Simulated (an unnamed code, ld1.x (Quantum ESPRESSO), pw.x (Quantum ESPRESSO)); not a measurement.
**B: does the TM potential hold in the solid?**

| Property | Result |
| --- | --- |
| Element | boron |
| Generator | ld1.x (Quantum ESPRESSO) 7.5 |
| Type | norm-conserving Troullier–Martins (Kleinman–Bylander form) |
| Functional | PBE |
| Relativity | scalar-relativistic |
| Frozen core | [He] |
| Valence charge | 3 |
| Reference configuration | 2s1.5 2p0 (charge +1.5) |
| Partial waves | 2s (bound): rc 1.50 bohr; 2p (bound, empty): rc 1.85 bohr; 3d channel at 0.45 Ry: rc 1.65 bohr |
| Local potential | all-electron potential smoothed inside 0.98 bohr (lloc = -2) |
| Core correction | none |

Crystal test: diamond B in pw.x 7.5, no spin, 11³ k-points, Fermi–Dirac smearing 0.01 Ry, cutoffs 60/240 Ry. The reference is all-electron LAPW (unnamed code) with the same functional, mesh and smearing; V0 and B0 come from Birch–Murnaghan fits to the pressures at five volumes. Errors are pseudo minus all-electron; Δ is the rms difference of the E(V) curves that follow from these fits, minima aligned, over ±6 % about the mean V0. Mesh and smearing are coarse, so the numbers serve the comparison and aren't converged zero-temperature values; the lattice is a test structure that the element need not adopt.

```
V (Å³/atom)  P all-electron (GPa)  P pseudo (GPa)
      7.899                 10.02            3.46
      8.107                  4.78           -1.31
      8.315                  0.11           -5.57
      8.523                 -4.05           -9.36
      8.731                 -7.77          -12.74
```

All-electron: a0 = 4.053 Å (V0 = 8.32 Å³/atom), B0 = 175.9 GPa.

Pseudopotential: mean pressure error (GPa): -5.72; a0 (Å): 4.008; a0 error (%): -1.11; B0 error (%): +2.5; Δ (meV/atom): 10.6. The largest radius (1.85 bohr) exceeds half the bond length (1.66 bohr), so the spheres overlap, which is one possible source of error among others. This is a poor potential for the solid.

**Question.** At the middle volume, how do free energy and pressure move when the wave cutoff is lowered (ecutrho kept at four times it)?

**Answer.**

```tsv
cutoff (Ry)	shift of F (meV/atom)	shift of P (GPa)
27	+72.3	-5.16
36	+18.8	-0.02
48	+8.9	-0.26
```

The run at the middle volume (56 k-points, 7 iterations) took about 5.2 s on one core of a shared host (Neoverse-V1, 32 threads, 247 GiB, load 10).
